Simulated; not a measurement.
The calculation used an electronic-structure code, DFT PBE, scalar-relativistic, plane waves, PAW. Settings: cutoff 420 eV, Γ-centred meshes spaced at most about 0.3 Å⁻¹, and about 0.25 Å⁻¹ or finer for metals (2π included), Gaussian smearing. No spin polarisation.

Each guess is relaxed in cell and atoms at zero pressure, on a coarse mesh first where it starts far from rest and then on a converged one. The steps can't lower the symmetry of the start, but it can rise. Energies are static (0 K, no zero-point motion).

Two unrelaxed guesses for PPb2:

A.

```yaml
crystal:
  lattice:
    - [4.54299, 0.00000, 0.00000]
    - [0.00000, 4.54299, 0.00000]
    - [0.00000, 0.00000, 6.93171]
  atoms:
    - { symbol: P, position: [0.00000, 0.50000, 0.70000] }
    - { symbol: P, position: [0.50000, 0.00000, 0.30000] }
    - { symbol: Pb, position: [0.00000, 0.00000, 0.00000] }
    - { symbol: Pb, position: [0.50000, 0.50000, 0.00000] }
    - { symbol: Pb, position: [0.00000, 0.50000, 0.27000] }
    - { symbol: Pb, position: [0.50000, 0.00000, 0.73000] }
```

B.

```yaml
crystal:
  lattice:
    - [4.62657, 0.00000, 0.00000]
    - [-2.31329, 4.00673, 0.00000]
    - [0.00000, 0.00000, 5.28749]
  atoms:
    - { symbol: P, position: [0.00000, 0.00000, 0.99679] }
    - { symbol: Pb, position: [0.66667, 0.33333, 0.48761] }
    - { symbol: Pb, position: [0.33333, 0.66667, 0.48761] }
```

Question: Which guess leads to the lower structure, and by how much?

Answer: A ends lower, by 218 meV/atom. A: P4/nmm at 23.8 Å³/atom → P4/nmm at 27.7 Å³/atom; B: P6mm at 32.7 Å³/atom → P6/mmm at 27.7 Å³/atom. Counting P atoms around Pb (those within 1.25 times the shortest such distance or 1.15 times the sum of covalent radii, 1.27 where that leaves under three; the shortest distance is added where it exceeds 1.18 times the sum of covalent radii; a slash parts the counts of unlike sites), the end of A has Pb 4 from 3.2 Å/1+4 and the end of B has Pb 3 from 3.2 Å. End of A. Conventional cell: a = 4.512 Å, c = 8.163 Å. Around P lie 1 Pb at 2.86 Å and 8 Pb at 3.24–3.26 Å; Pb on a site of symmetry -4m2 has 4 Pb at 3.19 Å, 4 P at 3.24 Å and 4 Pb at 3.73 Å; Pb on a site of symmetry 4mm is surrounded by 1 P at 2.86 Å, 4 P at 3.26 Å and 8 Pb at 3.73–3.88 Å. End of B. Conventional cell: a = 5.532 Å, c = 3.135 Å. Around P lie 2 P at 3.13 Å and 6 Pb at 3.19 Å; around Pb lie 5 Pb at 3.13–3.19 Å and 3 P at 3.19 Å.

Cells without such a test can be saddle points. Shaken at random and relaxed again, the end of A falls into a cell with space group Pmn2_1 (No. 31), 105 meV/atom lower and the lowest form computed, so it is a saddle point or a shallow minimum. Even the lowest of the cells shown lies +0.20 eV/atom against the elements. These runs have no spin–orbit coupling, which can matter for Pb. In P6/mmm an odd number of electrons in the primitive cell allows no gap without spin; a larger cell or a magnetic state could open one. Some structure types and database cells were kept out of the candidates from the start, so a known form may be missing.
